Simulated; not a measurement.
A 10-atom cell of Ba2ZrTiO6 built on tetragonal BaTiO3 (relaxed group Pmm2) was relaxed with 3 functionals in a plane-wave code, cell and atoms free, the symmetry of the start kept (meshes: PBE 6×4×6, r2SCAN 6×4×6, PBEsol 6×4×6). The structure was generated, not taken from experiment, and needn't be the ground state; spin polarisation is off.

The PBEsol result:
```
Ba Ti O Zr
1.0
     4.09112    0.00000    0.00000
     0.00000    8.08505    0.00000
     0.00000    0.00000    4.14907
Ba Ti O Zr
2 1 6 1
Cartesian
  2.0456 1.9459 1.7240
  2.0456 6.1391 1.7240
  0.0000 0.0000 3.7040
  2.0456 0.0000 3.8642
  0.0000 1.9285 3.9072
  0.0000 0.0000 1.8850
  2.0456 4.0425 3.8662
  0.0000 6.1566 3.9072
  0.0000 4.0425 1.7839
  0.0000 4.0425 3.8396
```

The symmetry is Pmm2 (No. 25, orthorhombic); a = 4.091 Å, b = 8.085 Å, c = 4.149 Å in the conventional setting, 13.72 Å³ an atom. Ba is surrounded by 12 O at 2.80–3.00 Å; Ti is surrounded by 6 O at 1.82–2.33 Å; O is surrounded by 2 Ti at 2.05 Å and 4 Ba at 2.80–2.89 Å; O is surrounded by 1 Ti at 1.94 Å and 1 Zr at 2.12 Å and 4 Ba at 2.84–2.99 Å; O is surrounded by 2 Ti at 1.82–2.33 Å and 4 Ba at 2.83 Å; Zr is surrounded by 6 O at 2.05–2.12 Å; O is surrounded by 2 Zr at 2.05 Å and 4 Ba at 2.90–3.00 Å; O is surrounded by 2 Zr at 2.06–2.09 Å and 4 Ba at 2.93 Å.

Task: Order the functionals by the relaxed volume, smallest first.
A. PBE
B. r2SCAN
C. PBEsol

Result: C (13.72 Å³/atom), B (13.99 Å³/atom), A (14.26 Å³/atom).

Task: What lattice does PBE give?

Result: a = 4.137 Å, b = 8.174 Å, c = 4.218 Å; the volume differs by +3.9 % from PBEsol's. Around Ba lie 12 O at 2.83–3.05 Å; around Ti lie 6 O at 1.81–2.41 Å; around O lie 2 Ti at 2.08 Å and 4 Ba at 2.83–2.95 Å (further sites aren't listed).

Task: How does the cell change with r2SCAN?

Result: a = 4.114 Å, b = 8.133 Å, c = 4.181 Å; the volume differs by +1.9 % from PBEsol's. Ba has 12 O at 2.82–3.01 Å; Ti has 6 O at 1.81–2.37 Å; O has 2 Ti at 2.06 Å and 4 Ba at 2.82–2.91 Å (further sites aren't listed).

Task: Held at the r2SCAN cell, what mean stress does PBE find, and does its sign point to its own minimum?

Result: Yes. PBE +2.79 GPa, and its relaxed volume is +1.9 % from r2SCAN's. Compression counts positive, so a positive stress asks for a larger cell.

Wall time of the runs with 10 atoms in the input: PBE band structure, 29 s; PBEsol relaxation, 2.6 min; r2SCAN relaxation, 2.6 min; PBE relaxation, 2.7 min. They ran on 2 threads of AMD EPYC 7R13 (Zen 3). Launch command: `dft run input.yaml --threads 2 --pin off --max-ram 29491MiB --backend cpu --events-out ev --progress --plain --runs-dir out`. The times give a sense of scale, and aren't a controlled comparison. The hosts were shared with other jobs. The program was a development build.
